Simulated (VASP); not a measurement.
# WS2 in VASP: single point with PBEsol+D3(BJ)

Aim: the single point of WS2 with PBEsol+D3(BJ).

Everything below comes from runs of VASP 6.6.1. Logs are shortened: lines on timing, memory, paths and dates and some standing lists are left out, and cuts for length are marked.

### Step 1. The slab as given

The cell holds a slab with vacuum, 3 atoms: a = 3.150 Å, b = 3.150 Å, c = 24.540 Å, α = 90.00°, β = 90.00°, γ = 120.00°.

The cell was built by a generator and needn't be a form met in nature.

### Step 2. Single point, PBEsol+D3(BJ)

INCAR

```
SYSTEM = WS2
  ALGO = Normal
  DIPOL = 0.5 0.5 0.366
  EDIFF = 1E-6
  ENCUT = 520
  GGA = PS
  IDIPOL = 3
  ISIF = 2
  ISMEAR = 0
  IVDW = 12
  LASPH = .TRUE.
  LCHARG = .FALSE.
  LDIPOL = .TRUE.
  LREAL = .FALSE.
  LWAVE = .FALSE.
  NBANDS = 20
  NELM = 100
  PREC = Accurate
  SIGMA = 0.04
```

KPOINTS

```
k-points
0
G
  12 12 1
  0 0 0
```

POSCAR

```
WS2
1.0
    3.1496203250      0.0000000000      0.0000000000
   -1.5748101625      2.7276512137      0.0000000000
    0.0000000000      0.0000000000     24.5400000000
S W
2 1
Direct
    0.6666666667      0.3333333333      0.3023210487
    0.6666666667      0.3333333333      0.4295730822
    0.3333333333      0.6666666667      0.3660020432
```

Potentials or basis: VASP PAW PBE potentials, release 64 (S, W_sv).

Command:

```
$ cat potpaw_PBE.64/S/POTCAR potpaw_PBE.64/W_sv/POTCAR > POTCAR
$ mpirun -np 1 vasp_std > vasp.out
```

OUTCAR:

```text
SYSTEM = WS2
   EDIFF = 1E-6
   ENCUT = 520
   GGA = PS
   ISIF = 2
   ISMEAR = 0
   IVDW = 12
   LASPH = .TRUE.
   LREAL = .FALSE.
   NELM = 100
   PREC = Accurate
 IVDW          = 12

 ion  position               nearest neighbor table
   1  0.667  0.333  0.302-   3 2.40   3 2.40   3 2.40
   2  0.667  0.333  0.430-   3 2.40   3 2.40   3 2.40
   3  0.333  0.667  0.366-   2 2.40   2 2.40   2 2.40   1 2.40   1 2.40   1 2.40

  LATTYP: Found a hexagonal cell.
 ALAT       =     3.1496203250
 C/A-ratio  =     7.7914153034

  Lattice vectors:

 A1 = (   3.1496203250,   0.0000000000,   0.0000000000)
 A2 = (  -1.5748101625,   2.7276512137,   0.0000000000)
 A3 = (   0.0000000000,   0.0000000000,  24.5400000000)

Analysis of symmetry for initial positions (statically):
=====================================================================
 Subroutine PRICEL returns:
 Original cell was already a primitive cell.

 Routine SETGRP: Setting up the symmetry group for a
 hexagonal supercell.

 Subroutine GETGRP returns: Found  6 space group operations
 (whereof  6 operations were pure point group operations)
 out of a pool of 24 trial point group operations.

The static configuration has the point symmetry C_3v.

Analysis of symmetry for dynamics (positions and initial velocities):
=====================================================================
 Subroutine PRICEL returns:
 Original cell was already a primitive cell.

 Routine SETGRP: Setting up the symmetry group for a
 hexagonal supercell.

 Subroutine GETGRP returns: Found  6 space group operations
 (whereof  6 operations were pure point group operations)
 out of a pool of 24 trial point group operations.

The dynamic configuration has the point symmetry C_3v.

 Subroutine INISYM returns: Found  6 space group operations
 (whereof  6 operations are pure point group operations),
 and found     1 'primitive' translations

----------------------------------------------------------------------------------------

                                     Primitive cell

  volume of cell :     210.8248

  direct lattice vectors                    reciprocal lattice vectors
     3.149620325  0.000000000  0.000000000     0.317498586  0.183307894  0.000000000
    -1.574810162  2.727651214  0.000000000     0.000000000  0.366615788  0.000000000
     0.000000000  0.000000000 24.540000000     0.000000000  0.000000000  0.040749796

  length of vectors
     3.149620325  3.149620325 24.540000000     0.366615788  0.366615788  0.040749796

  position of ions in fractional coordinates (direct lattice)
     0.666666667  0.333333333  0.302321049
     0.666666667  0.333333333  0.429573082
     0.333333333  0.666666667  0.366002043

  ion indices of the primitive-cell ions
   primitive index   ion index
                 1           1
                 2           2
                 3           3

----------------------------------------------------------------------------------------

 KPOINTS: k-points

Automatic generation of k-mesh.
 Grid dimensions read from file:
 generate k-points for:   12   12    1

 Generating k-lattice:

  Cartesian coordinates                     Fractional coordinates (reciprocal lattice)
     0.026458216  0.015275658  0.000000000     0.083333333 -0.000000000  0.000000000
     0.000000000  0.030551316  0.000000000     0.000000000  0.083333333  0.000000000
     0.000000000  0.000000000  0.040749796     0.000000000  0.000000000  1.000000000

  Length of vectors
     0.030551316  0.030551316  0.040749796

  Shift w.r.t. Gamma in fractional coordinates (k-lattice)
     0.000000000  0.000000000  0.000000000

 Subroutine IBZKPT returns following result:
 ===========================================

 Found     19 irreducible k-points:

 Following reciprocal coordinates:
            Coordinates               Weight
  0.000000  0.000000  0.000000      1.000000
  0.083333  0.000000  0.000000      6.000000
  0.166667  0.000000  0.000000      6.000000
  0.250000  0.000000  0.000000      6.000000
  0.333333  0.000000  0.000000      6.000000
  0.416667  0.000000  0.000000      6.000000
[... 11 lines left out ...]
  0.333333  0.250000  0.000000     12.000000
  0.333333  0.333333  0.000000      2.000000
   k-points           NKPTS =     19   k-points in BZ     NKDIM =     19   number of bands    NBANDS=     20
   number of dos      NEDOS =    301   number of ions     NIONS =      3
   total plane-waves  NPLWV = 110592
   dimension x,y,z NGX =    24 NGY =   24 NGZ =  192
   dimension x,y,z NGXF=    48 NGYF=   48 NGZF=  384
   ions per type =               2   1
   NGX,Y,Z   is equivalent  to a cutoff of  12.67, 12.67, 13.01 a.u.
   NGXF,Y,Z  is equivalent  to a cutoff of  25.34, 25.34, 26.01 a.u.
 SYSTEM =  WS2
   PREC   = accura    normal or accurate (medium, high low for compatibility)
   ISTART =      0    job   : 0-new  1-cont  2-samecut
   ICHARG =      2    charge: 1-file 2-atom 10-const
   ISPIN  =      1    spin polarized calculation?
   LNONCOLLINEAR =      F non collinear calculations
   LSORBIT =      F    spin-orbit coupling
   LASPH  =      T    aspherical Exc in radial PAW
   ENCUT  =  520.0 eV  38.22 Ry    6.18 a.u.   5.86  5.86 45.63*2*pi/ulx,y,z
   NELM   =    100;   NELMIN=  2; NELMDL= -5     # of ELM steps
   EDIFF  = 0.1E-05   stopping-criterion for ELM
[... 8 lines left out ...]
   TEBEG  =    0.0;   TEEND  =   0.0 temperature during run
   PSTRESS=    0.0 pullay stress
   NELECT =      26.0000    total number of electrons
   NUPDOWN=      -1.0000    fix difference up-down
   EMIN   =  10.00;   EMAX   =-10.00  energy-range for DOS
   EFERMI =   0.00;   METHOD = LEGACY
   ISMEAR =     0;   SIGMA  =   0.04  broadening in eV -4-tet -1-fermi 0-gaus
   EFERMI_NEDOS =   21; number of points for ismear=-14 and -15
   IALGO  =     38    algorithm
   IMIX   =      4    mixing-type and parameters
     AMIX     =   0.40;   BMIX     =  1.00
     AMIX_MAG =   1.60;   BMIX_MAG =  1.00
  volume/ion in A,a.u.               =      70.27       474.24
  Fermi-wavevector in a.u.,A,eV,Ry     =   0.814877  1.539894  9.034603  0.664025
  Thomas-Fermi vector in A             =   1.924863
   LORBIT       =      0    0 simple, 1 ext, 2 COOP (PROOUT), +10 PAW based schemes
   GGA     = PS    functional components
   LHFCALC =     F    Hartree Fock is set to
   AEXX    =    0.0000 exact exchange contribution
   IVDW    =    12    specifies the selected vdW correction
   LEPSILON=     F    determine dielectric tensor
   LRPA    =     F    only Hartree local field effects (RPA)
 non-spin polarized calculation
 Gauss-broadening in eV      SIGMA  =   0.04
  energy-cutoff  :      520.00
  volume of cell :      210.82
 maximum number of plane-waves:      5700
 NGX is ok and might be reduce to    24
   NGX = 11   NGY = 11   NGZ = 91

 dipolmoment           0.000000      0.000000     -0.000059 electrons x Angstroem

 number of electron      25.9999997 magnetization

 dipolmoment           0.000000      0.000000      0.000080 electrons x Angstroem

 Free energy of the ion-electron system (eV)
  ---------------------------------------------------
  ext. energy  EPLUGINS =         0.00000000
  ---------------------------------------------------
  free energy    TOTEN  =       -25.24776153 eV

  energy without entropy =      -25.24776153  energy(sigma->0) =      -25.24776153

 E-fermi :  -2.3895     XC(G=0):  -3.1933

 val. band max:       -2.5748564889   @ k =   0.3333   0.3333   0.0000
 cond. band min:      -0.6627328350   @ k =   0.3333   0.3333   0.0000
 fundamental gap:      1.9121236540
 Fermi energy:        -2.3895350819

 k-point     1 :       0.0000    0.0000    0.0000
  band No.  band energies     occupation
      1     -76.4757      2.00000
      2     -40.7531      2.00000
      3     -40.5641      2.00000
      4     -40.5641      2.00000
      5     -17.4663      2.00000
      6     -15.7543      2.00000
[... 12 lines left out ...]
     19       2.8628      0.00000
     20       3.0715      0.00000

 k-point     2 :       0.0833    0.0000    0.0000
  band No.  band energies     occupation
      1     -76.4744      2.00000
      2     -40.7484      2.00000
      3     -40.5900      2.00000
      4     -40.5701      2.00000
      5     -17.3455      2.00000
      6     -15.7105      2.00000
[... 12 lines left out ...]
     19       3.0035      0.00000
     20       3.3700      0.00000

 k-point     3 :       0.1667    0.0000    0.0000
  band No.  band energies     occupation
      1     -76.4708      2.00000
      2     -40.7356      2.00000
      3     -40.6602      2.00000
      4     -40.5864      2.00000
      5     -17.0011      2.00000
      6     -15.5860      2.00000
[... 12 lines left out ...]
     19       3.4125      0.00000
     20       3.8739      0.00000

 k-point     4 :       0.2500    0.0000    0.0000
  band No.  band energies     occupation
      1     -76.4658      2.00000
      2     -40.7548      2.00000
      3     -40.7180      2.00000
      4     -40.6086      2.00000
      5     -16.4883      2.00000
      6     -15.4028      2.00000
[... 12 lines left out ...]
     19       4.0446      0.00000
     20       4.5256      0.00000

 k-point     5 :       0.3333    0.0000    0.0000
  band No.  band energies     occupation
      1     -76.4609      2.00000
      2     -40.8478      2.00000
      3     -40.7003      2.00000
      4     -40.6307      2.00000
      5     -15.9055      2.00000
      6     -15.2007      2.00000
[... 12 lines left out ...]
     19       4.7024      0.00000
     20       4.8669      0.00000
[... 238 lines left out ...]
      6     -14.8900      2.00000
[... 12 lines left out ...]
     19       6.1500      0.00000
     20       6.7536      0.00000

 k-point    17 :       0.2500    0.2500    0.0000
  band No.  band energies     occupation
      1     -76.4560      2.00000
      2     -40.8705      2.00000
      3     -40.7243      2.00000
      4     -40.6827      2.00000
      5     -15.2404      2.00000
      6     -14.9446      2.00000
[... 12 lines left out ...]
     19       5.5453      0.00000
     20       5.9868      0.00000

 k-point    18 :       0.3333    0.2500    0.0000
  band No.  band energies     occupation
      1     -76.4542      2.00000
      2     -40.8750      2.00000
      3     -40.7621      2.00000
      4     -40.6762      2.00000
      5     -14.9644      2.00000
      6     -14.8383      2.00000
[... 12 lines left out ...]
     19       5.2625      0.00000
     20       6.6185      0.00000

 k-point    19 :       0.3333    0.3333    0.0000
  band No.  band energies     occupation
      1     -76.4535      2.00000
      2     -40.8453      2.00000
      3     -40.8075      2.00000
      4     -40.6739      2.00000
      5     -14.8639      2.00000
      6     -14.7927      2.00000
[... 12 lines left out ...]
     19       4.6111      0.00000
     20       6.8062      0.00000

------------------------ aborting loop because EDIFF is reached ----------------------------------------

 vacuum level on the upper side and lower side of the slab       (xc-potential included)        -0.006        -0.008

 Edisp (eV)   -0.74536

 E8    (eV) :    -0.5023

  FORCE on cell =-STRESS in cart. coord.  units (eV):
  Direction    XX          YY          ZZ          XY          YZ          ZX
  --------------------------------------------------------------------------------------
  -------------------------------------------------------------------------------------
  Total      -0.74706    -0.74706     0.13826     0.00000    -0.00000     0.00000
  in kB      -5.67732    -5.67732     1.05074     0.00000    -0.00000     0.00000
  external pressure =       -3.43 kB  Pullay stress =        0.00 kB

 VOLUME and BASIS-vectors are now :
 -----------------------------------------------------------------------------
  energy-cutoff  :      520.00
  volume of cell :      210.82
      direct lattice vectors                 reciprocal lattice vectors
     3.149620325  0.000000000  0.000000000     0.317498586  0.183307894  0.000000000
    -1.574810162  2.727651214  0.000000000     0.000000000  0.366615788  0.000000000
     0.000000000  0.000000000 24.540000000     0.000000000  0.000000000  0.040749796

 POSITION                                       TOTAL-FORCE (eV/Angst)
 -----------------------------------------------------------------------------------
      1.57481      0.90922      7.41896         0.000000      0.000000     -0.031099
      1.57481      0.90922     10.54172         0.000000     -0.000000      0.076756
     -0.00000      1.81843      8.98169        -0.000000      0.000000     -0.045657
 -----------------------------------------------------------------------------------
    total drift:                               -0.000000      0.000000     -0.000018

  FREE ENERGIE OF THE ION-ELECTRON SYSTEM (eV)
  ---------------------------------------------------
  free  energy   TOTEN  =       -25.9931208794 eV

  energy  without entropy=      -25.9931208794  energy(sigma->0) =      -25.99312088

 vacuum level on the upper side and lower side of the slab         3.138         3.136
```

Wall time 1.7 min (1 thread of AMD EPYC 7R13 (Zen 3), shared host); peak memory 0.31 GiB.

Results:

* Free energy: -25.9931 eV
* Largest force: 0.077 eV/Å
* Band gap on the k mesh: 1.91 eV, direct
* Dispersion energy per atom: -0.248 eV

Forces in eV/Å, atoms in the order of the input:
```
S    0.000  0.000 -0.031
S    0.000  0.000  0.077
W    0.000  0.000 -0.046
```

Caveat: the PAW data sets were made with another functional, which shifts forces and pressure a little; spin-orbit coupling is left out, which moves the levels of the heavy elements.
